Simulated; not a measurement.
The calculation used DFT PBE, scalar-relativistic, plane waves, PAW. Settings: cutoff 420 eV, Γ-centred meshes spaced at most about 0.3 Å⁻¹, and about 0.25 Å⁻¹ or finer for metals (2π included), Gaussian smearing. Collinear spin in cells that started with moments and kept them past the coarse steps, no spin elsewhere.

Temperature and zero-point effects are left out. All come from trial cells, and lower structures may exist.

Question: Order these relaxed structures of AlRuBr₂ by energy, lowest first, with the energy over the lowest of them.
A.

```
Al Ru Br
1.0
     4.59087    0.00000    0.00000
    -2.29544    3.97581    0.00000
     0.00000    0.00000    6.22886
Al Ru Br
1 1 2
Direct
  0.66667 0.33333 0.50000
  0.00000 0.00000 0.50000
  0.33333 0.66667 0.00000
  0.33333 0.66667 0.50000
```

B.

```
Al Ru Br
1.0
     4.34111    0.00000    0.00000
     0.00000    4.34111    0.00000
     0.00000    0.00000    7.00631
Al Ru Br
1 1 2
Direct
  0.50000 0.50000 0.50000
  0.00000 0.00000 0.00000
  0.00000 0.50000 0.19806
  0.50000 0.00000 0.80194
```

C.

```
Al Ru Br
1.0
     4.55826    0.00000    0.00000
     0.00000    4.55826    0.00000
     0.00000    0.00000    7.44583
Al Ru Br
2 2 4
Direct
  0.50000 0.00000 0.77415
  0.00000 0.50000 0.22585
  0.00000 0.00000 0.00000
  0.50000 0.50000 0.00000
  0.50000 0.00000 0.18524
  0.00000 0.50000 0.81476
  0.00000 0.00000 0.50000
  0.50000 0.50000 0.50000
```

Answer: C (0 meV/atom), B (299 meV/atom), A (445 meV/atom). Forms: C P4/nmm, moments up to 0.9 μB; B Al and Ru ordered on zinc blende sites, P-4m2, moments up to 2.1 μB; A P-6m2, moments up to 1.1 μB. Counting Br atoms around Al and Ru (those within 1.25 times the shortest such distance or 1.15 times the sum of covalent radii; the shortest distance is added where it is long for a bond): C has Al 9 from 3.1 Å, Ru 4; B has Al 4 from 3.0 Å, Ru 4; A has Al 3, Ru 3. Even the lowest lies +0.30 eV/atom against the elements.

No dispersion correction is applied, so the spacing and binding between layers, chains or molecules are poorly described (P-6m2), and this can change margins and order among such cells. The magnetic state reached may not be the lowest. Cells relaxed within their symmetry can be saddle points. Some structure types and database cells were kept out of the candidates from the start, so a known form may be missing.

Time and hardware: 3 of the runs behind this (PBE cell relaxation; inputs of 4 to 8 atoms) needed 2.5 to 8.9 min of wall time each, on one thread of Arm Neoverse V1. Launch command: `dft run input.yaml --threads 1 --pin off --max-ram 2560MiB --backend cpu --events-out ev --progress --plain --runs-dir out`. The hosts were shared with other jobs. The program was a development build.
